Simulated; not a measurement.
PdAu:

```
CELL_PARAMETERS angstrom
0.00000 2.43460 2.43460
2.43460 0.00000 2.43460
2.43460 2.43460 0.00000
ATOMIC_POSITIONS crystal
Pd 0.00000 0.00000 0.00000
Au 0.50000 0.50000 0.50000
```

The cell was built by a generator and needn't be a form met in nature.

| Property | Result |
| --- | --- |
| Program | unnamed code |
| Task | relaxation of cell and atoms |
| Functional | revPBE |
| Potentials or basis | built-in PAW |
| Cutoff | 420 eV (not typed: the program's choice for these potentials) |
| k mesh | 9 × 9 × 9 |
| Occupations | fermi-dirac, width 0.05 eV |
| Spin | no spin polarisation |

At the start: volume 14.43 Å³/atom.

Q: How do energy, volume and symmetry change on relaxing?

A: It ends after 10 steps and the volume is 19.75 Å³/atom (+36.9 %); space group Fm-3m (No. 225, to 0.05 Å).

The path:
| step | energy change (eV) | largest force (eV/Å) | volume (Å³) |
| --- | --- | --- | --- |
| 1 | 0.0000 | 0.0000 | 28.86 |
| 2 | -1.3422 | 0.0000 | 33.29 |
| 3 | -1.7057 | 0.0000 | 36.58 |
| 4 | -1.7675 | 0.0000 | 38.44 |
| 5 | -1.7706 | 0.0000 | 39.04 |
| 6 | -1.7706 | 0.0000 | 39.02 |
| 7 | -1.7916 | 0.0000 | 39.02 |
| 8 | -1.7933 | 0.0000 | 39.42 |
| 9 | -1.7933 | 0.0000 | 39.50 |
| 10 | -1.7935 | 0.0000 | 39.50 |

Final structure:
```xyz
2
Lattice="0.0000 2.7031 2.7031 2.7031 0.0000 2.7031 2.7031 2.7031 0.0000" Properties=species:S:1:pos:R:3 pbc="T T T"
Pd    0.0000    0.0000    0.0000
Au    2.7031    2.7031    2.7031
```

Caveat: the volume moved by over 15 %; the plane-wave basis is chosen anew once the cell has moved, so the energies of steps on either side of that aren't comparable; the PAW data sets come from PBE, with cores solved anew for the run's functional, which leaves a small shift of forces and pressure.

Time and hardware: the revPBE cell relaxation behind this (2 atoms in its input) took 6.9 s of wall time on 2 threads of Arm Neoverse V2, with a peak memory of 0.33 GiB. The command was `dft run input.yaml --threads 2 --pin off --max-ram 5632MiB --backend cpu --events-out ev --progress --plain --runs-dir out`. The host was shared, so the time is rough. The program was a development build.
